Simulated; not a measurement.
**ThS (rocksalt): zero-pressure volume and bulk modulus with RPBE**

One table from this session's results is given with a row withheld; the runs are named, their logs left out.

Method: DFT RPBE, scalar-relativistic, plane waves, PAW.

21 further runs of the same task are left out: 1 that didn't finish, 20 set aside as unsound or not needed.

**Starting point**

Symmetry: Fm-3m, No. 225, cubic system. Conventional cell: a = 5.682 Å, b = 5.682 Å, c = 5.682 Å, α = 90.00°, β = 90.00°, γ = 90.00°. Th (site symmetry m-3m) is surrounded by 6 S at 2.84 Å. S (site symmetry m-3m) has 6 Th at 2.84 Å as nearest neighbours.

Coordinates:

```xyz
2
Lattice="0.0000 2.8410 2.8410 2.8410 0.0000 2.8410 2.8410 2.8410 0.0000" Properties=species:S:1:pos:R:3 pbc="T T T"
Th    2.8410    2.8410    2.8410
S     0.0000    0.0000    0.0000
```

At PBE, an earlier run found 2.35 GPa for this cell of 22.931 Å³/atom (8×8×8 mesh), a metal on this mesh.

The first run:

Contents of input.yaml:

```yaml
crystal:
  lattice:
    - [0.0, 2.8409996151, 2.8409996151]
    - [2.8409996151, 0.0, 2.8409996151]
    - [2.8409996151, 2.8409996151, 0.0]
  atoms:
    - { symbol: Th, position: [0.5, 0.5, 0.5] }
    - { symbol: S, position: [0.0, 0.0, 0.0] }
basis:
  ecutwfc: 420
  ecutrho_ratio: 4
kpoints:
  mp_grid: { grid: [8, 8, 8] }
hamiltonian:
  xc: rpbe
scf:
  occupations: { method: gaussian, width: 0.05 }
output:
  forces: true
  stress: true
  eigenvalues: true
```

Started as:

```sh
dft run input.yaml --threads 4 --pin off --max-ram 6144MiB --backend cpu --events-out ev --progress --plain --runs-dir out
```

Among the steps run: At the given cell; Stepping to 23.581 Å³/atom; Stepping to 23.749 Å³/atom; Volume × 0.98 of the new zero; Volume × 1.02 of the new zero; Volume × 0.96 of the new zero; Volume × 1.04 of the new zero.

One of the session's tables, all rows but one given; the rest of the session is left out.

It belongs to the step «Energy and pressure against volume». 

```
volume (Å³/atom)  energy (meV/atom)  pressure (GPa)
          22.799              14.34            5.02
          23.274                  ?               ?
          23.749               0.00            0.00
          24.224               3.19           -2.12
          24.699              12.32           -4.01
```

Q: Estimate the row for volume (Å³/atom) = 23.274 from the others.

Worked estimate for «energy (meV/atom)». A straight line through the neighbours (22.799, 14.34) and (23.749, 0.00) gives 14.34 + (0.00 − 14.34) × (23.274 − 22.799) / (23.749 − 22.799) = 7.17; a parabola fitted to 3 rows on both sides gives 3.72.

The run gave: energy (meV/atom): 3.46; pressure (GPa): 2.37. In «energy (meV/atom)» the line misses by +3.71 and the parabola by +0.26.

Wall-clock times with 2 atoms in the input, where recorded: PBE single point, 0.51 s; RPBE single point (7 runs), 0.62 to 0.72 s each. They ran on 4 threads of Arm Neoverse V1. This isn't a like-for-like benchmark. The hosts were shared with other jobs. The program was a development build.
